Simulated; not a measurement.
Relaxed sheet of CdBrCl (a trial structure of the 1H type):

```
CELL_PARAMETERS angstrom
3.77959 0.00000 0.00000
-1.88980 3.27322 0.00000
0.00000 0.00000 32.00000
ATOMIC_POSITIONS crystal
Cd 0.00000 0.00000 0.50193
Cl 0.33333 0.66667 0.55163
Br 0.33333 0.66667 0.44645
```

Computed with an electronic-structure code, DFT PBE+D3(BJ), scalar-relativistic, plane waves, PAW. Settings: cutoff 420 eV, Γ-centred mesh 9×9×1 on the computed 3-atom cell, Gaussian smearing of 0.02 eV; no spin polarisation. The sheet is isolated along c (Coulomb cut-off).

Atoms relax at each strain; stress is positive in compression. Unstrained: gap 2.53 eV, thickness 3.366 Å.

Q: How does it respond to biaxial strain of -4, -2, +2, +4, +7 %?

A:
```csv
strain (%),ΔE (meV/cell),σxx (N/m),σyy (N/m),gap,thickness (Å)
-4,75.5,2.65,2.65,2.50 eV,3.452
-2,18.2,1.23,1.23,2.53 eV,3.406
+2,16.9,-1.06,-1.06,2.50 eV,3.331
+4,65.1,-1.95,-1.95,2.44 eV,3.300
+7,188.3,-3.04,-3.04,2.23 eV,3.263
```

An odd mesh misses points on the zone edge, so a gap read on it can be too wide.

Wall-clock times with 3 atoms in the input, where recorded: PBE+D3(BJ) cell relaxation, 32 s; PBE+D3(BJ) relaxation (5 runs), 44 to 65 s each. They ran on one thread (processor not recorded). This isn't a like-for-like benchmark. The program was a development build.
